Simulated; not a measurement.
**ScF$_{3}$: computed properties**

The calculation used DFT PBE, scalar-relativistic, plane waves, PAW.

Cutoff 420 eV; k points 6×6×6 on the computed 4-atom cell (Γ-centred); Gaussian smearing, width 0.02 eV; no spin polarisation.

The structure is relaxed at this level of theory with its symmetry kept, and needn't be the ground state of this composition.

```xyz
4
Lattice="4.0628 0.0000 0.0000 0.0000 4.0628 0.0000 0.0000 0.0000 4.0628" Properties=species:S:1:pos:R:3 pbc="T T T"
Sc    2.0314    2.0314    2.0314
F     0.0000    2.0314    2.0314
F     2.0314    0.0000    2.0314
F     2.0314    2.0314    0.0000
```

(1) Formation energy from the elements' standard states (uncorrected)?

(2) Kohn–Sham band gap?

(3) Orbital (Löwdin) character of the top 1 eV of the valence band?

(4) Orbital (Löwdin) character of the lowest 1 eV of the conduction band?

(5) Bulk modulus?

(6) Its pressure derivative?

(7) Bader charge by site (e)?

Answers

(1) -3.968 eV/atom.

(2) 6.15 eV.

(3) F 2p 98 %.

(4) Sc 3d 90 %, F 2p 8 %.

(5) 90 GPa.

(6) 4.4.

(7) Sc (1 in the cell) 2.23, F (3 in the cell) -0.74.

The cell was relaxed from a distorted copy of a database structure. Kohn–Sham gaps at this level usually fall short of measured ones. Löwdin shares on free-atom orbitals overweight diffuse shells in the empty bands.

Wall time of the runs with 4 atoms in the input, where recorded: PBE cell relaxation, 6.7 s; PBE single point, 26 s. They ran on one thread of Arm Neoverse V2. Launch command: `dft run input.yaml --threads 1 --pin off --max-ram 2560MiB --backend cpu --events-out ev --progress --plain --runs-dir out`. Each time covers all that its run computed. The hosts were shared, so the times are rough. The program was a development build.
